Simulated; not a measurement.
The calculation used an electronic-structure code, DFT PBE, scalar-relativistic, plane waves, PAW. Cutoff 420 eV, Γ-centred meshes of about 0.25 Å⁻¹ or finer for metals and 0.3 Å⁻¹ for insulators (2π included), Gaussian smearing. No spin polarisation.

All energies are static (0 K, no zero-point motion).

Two relaxed structures of LuSi2N:

A.

```
Lu Si N
1.0
     4.10174    0.00000    0.00000
    -2.05087    3.55221    0.00000
     0.00000    0.00000    9.13958
Lu Si N
2 4 2
Direct
  0.66667 0.33333 0.37415
  0.33333 0.66667 0.62585
  0.00000 0.00000 0.87251
  0.66667 0.33333 0.81537
  0.00000 0.00000 0.12749
  0.33333 0.66667 0.18463
  0.33333 0.66667 0.38316
  0.66667 0.33333 0.61684
```

B.

```
Lu Si N
1.0
     3.32887    0.00000    0.00000
     0.00000    3.32887    0.00000
     0.00000    0.00000    5.90117
Lu Si N
1 2 1
Direct
  0.50000 0.50000 0.65572
  0.00000 0.00000 0.29761
  0.50000 0.50000 0.14936
  0.00000 0.00000 0.60541
```

Question: Which is lower in energy, and by how much?

Answer: A is lower, by 41 meV/atom. A has space group P-3m1 (No. 164), 16.6 Å³/atom and no gap on its mesh; B has space group P4mm (No. 99), 16.3 Å³/atom and no gap. A and B both hold Si–Si nets. In A, Lu is surrounded by 1 N at 2.22 Å, 3 N at 2.37 Å, 3 Si at 2.93 Å and 3 Si at 3.27 Å; Si on its first site has 4 Si at 2.33–2.43 Å and 3 Lu at 3.27 Å; N is surrounded by 1 Si at 1.81 Å, 1 Lu at 2.22 Å and 3 Lu at 2.37 Å; 1 more site not described. In B, around Lu lie 4 N at 2.37 Å, 2 Si at 2.91–2.99 Å and 4 Si at 3.16 Å; around Si on its first site lie 1 N at 1.82 Å, 4 Si at 2.51 Å and 4 Lu at 3.16 Å; N has 1 Si at 1.82 Å and 4 Lu at 2.37 Å; 1 more site not described. Both come from trial cells of a structure search, whose lowest cell (Cmc2_1, 16.8 Å³/atom) lies 12 meV/atom below the lower of the two.

With atoms moved at random, B (by 26 meV/atom) fell into a lower structure and A came back. Some candidate types were left out of the draw beforehand, so a known form may be missing.

Cost: 3 of the runs behind this (PBE cell relaxation; inputs of 4 to 8 atoms) took 43 s to 2.8 min of wall time each, on one thread of Intel Xeon 6975P-C (Granite Rapids). Launch command: `dft run input.yaml --threads 1 --pin off --max-ram 2560MiB --backend cpu --events-out ev --progress --plain --runs-dir out`. The hosts were shared, so the times are rough. The program was a development build.
